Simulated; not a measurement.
Here is an unrelaxed guess for Ca₂SiN.

```yaml
crystal:
  lattice:
    - [4.29571, 0.00000, 0.00000]
    - [0.00000, 4.29571, 0.00000]
    - [0.00000, 0.00000, 3.53952]
  atoms:
    - { symbol: Ca, position: [0.00000, 0.50000, 0.00000] }
    - { symbol: Ca, position: [0.50000, 0.00000, 0.00000] }
    - { symbol: Si, position: [0.00000, 0.00000, 0.00000] }
    - { symbol: N, position: [0.50000, 0.50000, 0.50000] }
```

Computed with an electronic-structure code, DFT PBE, scalar-relativistic, plane waves, PAW. Cutoff 420 eV; k points 4×4×6 on the computed 4-atom cell (Γ-centred); Gaussian smearing, width 0.10 eV; no spin polarisation.

Formation energies are uncorrected and refer to the elements' standard structures at the same level (N₂ as a molecule).

**Question.** What does a single point on this coarse mesh give?

**Answer.** The pressure is 39.9 GPa (the mean over three directions, positive in compression), the largest force is 0.00 eV/Å (symmetry fixes the atoms), and the energy is +2.30 eV/atom against the elements. The shortest distance is 2.15 Å.

**Question.** Is it a good guess?

**Answer.** A poor one: relaxing gains about 1.6 eV/atom (the start's value is from the coarse mesh, so the gain is rough) in 15 ionic steps and ends at +0.69 eV/atom on the finer mesh. The symmetry stays P4/mmm (No. 123). The volume per atom grows by 30.3 %, from 16.3 to 21.3 Å³. The shortest distance goes from 2.15 Å (Ca–Si) to 2.67 Å (Ca–Si). The ratio c/a of the conventional cell changes by a factor of 0.68. Conventional cell: a = 5.345 Å, c = 2.978 Å. Ca is surrounded by 2 Si at 2.67 Å, 2 Ca at 2.98 Å and 4 N at 3.06 Å; Si is surrounded by 4 Ca at 2.67 Å and 2 Si at 2.98 Å; N has 2 N at 2.98 Å and 8 Ca at 3.06 Å.

The last run used collinear spin, a 10×10×16 mesh (in the run's order of axes) for its 4-atom cell and Gaussian smearing of 0.10 eV. The magnetic state reached may not be the lowest. The relaxation can't lower the symmetry of the start, and the grade says only how near the guess is to its own end. Symmetry constrained the relaxation, so the result can be a saddle point. Another cell of Ca2SiN relaxed alike, in P4/mmm, lies 0.96 eV/atom lower, so this cell isn't the stable form at this level.

Wall-clock times with 4 atoms in the input, where recorded: PBE single point (3 runs), 5.3 to 19 s each; PBE cell relaxation (3 runs), 56 s to 7.1 min each. They ran on one thread of Intel Xeon at 2.5 GHz (Skylake/Cascade Lake). Launch command: `dft run input.yaml --threads 1 --pin off --max-ram 2560MiB --backend cpu --events-out ev --progress --plain --runs-dir out`. The times give a sense of scale, and aren't a controlled comparison. The hosts were shared, and the program was a development build.
